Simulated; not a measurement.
# AgBiS2: a single-point run

The task is a single-point run on AgBiS2. The structure is shown as the input types it. The cell is built on a prototype (ordering on rocksalt) and needn't be the phase found in nature.

Computed with an electronic-structure code (density functional or hybrid calculation with the settings of its input, plane waves (as first typed), unless a step's input says otherwise).

1 further run of the same task is left out (it didn't finish).

### Step 1. The structure to begin with

It takes space group R-3m (No. 166, trigonal). The conventional cell has a = 4.029 Å, b = 4.029 Å, c = 19.007 Å, α = 90.00°, β = 90.00°, γ = 120.00°. Ag (site symmetry -3m) has 6 S at 2.79 Å as nearest neighbours. Bi (site symmetry -3m) has 6 S at 2.84 Å as nearest neighbours. S (site symmetry 3m) is surrounded by 3 Ag at 2.79 Å and 3 Bi at 2.84 Å.

Coordinates:

```cif
data_structure
_symmetry_space_group_name_H-M 'R-3m:H'
_symmetry_Int_Tables_number 166
_cell_length_a 4.0288
_cell_length_b 4.0288
_cell_length_c 19.0069
_cell_angle_alpha 90.000
_cell_angle_beta 90.000
_cell_angle_gamma 120.000
_cell_volume 267.17
loop_
_atom_site_label
_atom_site_type_symbol
_atom_site_symmetry_multiplicity
_atom_site_Wyckoff_symbol
_atom_site_fract_x
_atom_site_fract_y
_atom_site_fract_z
_atom_site_occupancy
Ag1 Ag 3 a 0.00000 0.00000 0.00000 1
Bi1 Bi 3 b 0.66667 0.33333 0.83333 1
S1 S 6 c 0.33333 0.66667 0.91910 1
```

### Step 2. Running it

input.yaml reads:

```yaml
crystal:
  lattice:
    - [2.0143866597, 1.1630066802, 6.3356286376]
    - [-2.0143866597, 1.1630066802, 6.3356286376]
    - [0.0, -2.3260133605, 6.3356286376]
  atoms:
    - { symbol: Ag, position: [1.0, 0.0, 0.0] }
    - { symbol: Bi, position: [0.5, 0.5, 0.5] }
    - { symbol: S, position: [0.2524307221, 0.2524307221, 0.2524307221] }
    - { symbol: S, position: [0.7475692779, 0.7475692779, 0.7475692779] }
kpoints:
  mp_grid: { grid: [2, 4, 6] }
hamiltonian:
  xc: r2scan
scf:
  occupations: { method: fixed }
  n_extra_bands: 5
output:
  forces: true
  stress: true
  eigenvalues: true
```

Launch:

```sh
$ dft run input.yaml --threads 4 --pin off --max-ram 3686MiB --backend cpu --events-out ev --progress --plain --runs-dir out
```

What happens when this is run?

The program finished normally, with warnings (symmetry narrowed by mesh). Its log warns: «crystal.symmetry: narrowed to the stabiliser of the k-point mesh — unitary ops 12 → 2; excluded 10 operations that carry a point of the 2×4×6 mesh (shift [0, 0 ...»

In the input, kpoints.mp_grid.grid is [2, 4, 6]. Unequal divisions along equivalent axes break the crystal's symmetry in the sampling.

To check: set kpoints.mp_grid.grid to [6, 6, 6].

Cost: of two timed runs behind this (inputs of 4 atoms), the shorter took 3.5 s of wall time and the longer 3.6 s, on 4 threads of Arm Neoverse V1. Among them: r2SCAN single point, 3.6 s. The hosts were shared with other jobs. The program was a development build.
